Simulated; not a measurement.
Level of theory: DFT PBE, scalar-relativistic, plane waves, PAW, and for the lanthanide a 4f-in-core norm-conserving potential. All cells share a 630 eV cutoff and Γ-centred k meshes spaced at most about 0.3 Å⁻¹ (about 0.25 or finer for metals, 2π included). No spin polarisation.

Temperature and zero-point effects are left out.

**Question.** Order these relaxed structures of DyBe by energy, lowest first, with the energy over the lowest of them.
A. Space group P6_3/mmc (No. 194), hexagonal, a = 4.718 Å, c = 4.032 Å. Dy has 3 Be at 2.72 Å, 6 Dy at 3.39 Å, 6 Be at 3.39 Å and 2 Dy at 4.03 Å; around Be lie 2 Be at 2.02 Å and 3 Dy at 2.72 Å.
B. Space group P6_3/mmc (No. 194), hexagonal, a = 4.768 Å, c = 4.029 Å. Dy has 6 Be at 2.93 Å, 6 Dy at 3.41 Å and 2 Dy at 4.03 Å; Be has 2 Be at 2.01 Å and 6 Dy at 2.93 Å.
C. Space group Pm-3m (No. 221), cubic, a = 3.398 Å. Dy is surrounded by 8 Be at 2.94 Å and 6 Dy at 3.40 Å; Be has 8 Dy at 2.94 Å and 6 Be at 3.40 Å.

**Answer.** A (0 meV/atom), B (50 meV/atom), C (97 meV/atom). Forms: A P6_3/mmc; B P6_3/mmc; C caesium chloride type, Pm-3m. Counting all near atoms (those within 1.25 times the shortest distance at each site; a plus sign parts nearer from farther groups): A has Dy 3+12, Be 2; B has Dy 6+6, Be 2; C has Dy 8+6, Be 8+6. All come from invented guesses.

Cells relaxed within their symmetry can be saddle points. Some candidate types were left out of the draw beforehand, so a known form may be missing.

The lanthanide is trivalent by construction, without f bands, f moments or other valences.
